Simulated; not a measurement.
Computed with an electronic-structure code, DFT PBE, scalar-relativistic, plane waves, PAW. Settings: cutoff 420 eV, Γ-centred meshes spaced at most about 0.3 Å⁻¹, and about 0.25 Å⁻¹ or finer for metals (2π included), Gaussian smearing. No spin polarisation.

Each guess is relaxed in cell and atoms at zero pressure, on a coarse mesh first where it starts far from rest and then on a converged one. The steps can't lower the symmetry of the start, but it can rise. Energies are static (0 K, no zero-point motion).

Two unrelaxed guesses for Ti3C2:

Guess 1.

Space group P-6m2 (No. 187). a = 4.643 Å, b = 4.643 Å, c = 4.084 Å, α = 90.00°, β = 90.00°, γ = 120.00°
```tsv
atom	site	symmetry	x	y	z
Ti	3k	mm2	0.4716	0.5284	0.5000
C	1a	-6m2	0.0000	0.0000	0.0000
C	1b	-6m2	0.0000	0.0000	0.5000
```

Guess 2.

Space group Pm-3m (No. 221). a = 4.136 Å, b = 4.136 Å, c = 4.136 Å, α = 90.00°, β = 90.00°, γ = 90.00°
```
atom  site  symmetry       x       y       z
  Ti    3c    4/mm.m  0.0000  0.5000  0.5000
   C    1a      m-3m  0.0000  0.0000  0.0000
   C    1b      m-3m  0.5000  0.5000  0.5000
```

Question: Where do they end, and which end is lower?

Answer: Guess 2 ends lower, by 0.58 eV/atom. Guess 1: P-6m2 at 15.2 Å³/atom → P6/mmm at 12.7 Å³/atom; Guess 2: Pm-3m at 14.2 Å³/atom → Pm-3m at 12.9 Å³/atom. Counting C atoms around Ti (those within 1.25 times the shortest such distance or 1.15 times the sum of covalent radii, 1.27 where that leaves under three; a plus sign parts nearer from farther groups), the end of guess 1 and the end of guess 2 both have Ti 2+4. The end of guess 1 holds C–C chains (shortest 1.36 Å); in the end of guess 2 the shortest C–C distance is 3.48 Å. End of guess 1. Conventional cell: a = 5.193 Å, c = 2.720 Å. Ti is surrounded by 6 Ti at 2.60–2.72 Å, 2 C at 2.60 Å and 4 C at 2.93 Å; C on its first site has 2 C at 1.36 Å, 2 C at 2.72 Å and 12 Ti at 2.93 Å; around C on its second site lie 2 C at 1.36 Å and 6 Ti at 2.60 Å. End of guess 2. Conventional cell: a = 4.014 Å. Around Ti lie 2 C at 2.01 Å, 4 C at 2.84 Å and 8 Ti at 2.84 Å; around C on its first site lie 12 Ti at 2.84 Å; around C on its second site lie 6 Ti at 2.01 Å.

Ends held by symmetry can be saddle points. Neither end is the lowest form computed: that has space group P-3m1 (No. 164) and lies 1.07 eV/atom below the better end. Even the lowest of the cells shown lies +0.33 eV/atom against the elements. Some structure types and database cells were kept out of the candidates from the start, so a known form may be missing.
